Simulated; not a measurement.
## Is this AlGa3P4 stable against decomposition?

These are results of DFT PBE, scalar-relativistic, plane waves, PAW, not measurements. Settings: cutoff 420 eV, Γ-centred meshes spaced at most about 0.3 Å⁻¹ (2π included), Gaussian smearing. No spin polarisation.

Formation energies are uncorrected and refer to the elements' standard structures at the same level. The references include black phosphorus.

All energies are static (0 K, no zero-point motion). The reference form of P is held partly by dispersion forces, which this level lacks.

The competitors are the elements and 5 reference phases of this chemical system (from databases or known types: Al3Ga, AlGa3, AlGaP2, AlP, GaP), relaxed at the same level; other known phases may be missing.

The candidate was reached from: Al and Ga ordered on zinc blende sites.

```cif
data_structure
_symmetry_space_group_name_H-M 'P 1'
_symmetry_Int_Tables_number 1
_cell_length_a 3.8956
_cell_length_b 3.8956
_cell_length_c 11.0071
_cell_angle_alpha 90.000
_cell_angle_beta 90.000
_cell_angle_gamma 90.000
_cell_volume 167.04
loop_
_atom_site_label
_atom_site_type_symbol
_atom_site_fract_x
_atom_site_fract_y
_atom_site_fract_z
_atom_site_occupancy
Al1 Al 0.50000 0.50000 0.50000 1
Ga1 Ga 0.00000 0.00000 0.75003 1
Ga2 Ga 0.50000 0.50000 0.00000 1
Ga3 Ga 0.00000 0.00000 0.24998 1
P1 P 0.50000 0.00000 0.87505 1
P2 P 0.00000 0.50000 0.12495 1
P3 P 0.50000 0.00000 0.37556 1
P4 P 0.00000 0.50000 0.62444 1
```

**Question.** Is it stable, and against what?

**Answer.** Too close to call. Its formation energy is -0.481 eV/atom. The lowest competing mixture at this composition is this:

| phase | space group | source | share of atoms | ΔE_f (eV/atom) |
| --- | --- | --- | --- | --- |
| AlP | F-43m (No. 216) | Materials Project | 0.2500 | -0.633 |
| GaP | F-43m (No. 216) | Materials Project | 0.7500 | -0.432 |

The mixture lies at -0.482 eV/atom, and the candidate lies level with it within the noise. The candidate matches no cell in the subsets of the Crystallography Open Database and the Materials Project at hand. Checks: phonons real on a 2×2×1 q mesh, imaginary between its points (to 20i cm⁻¹, which can come from the interpolation).
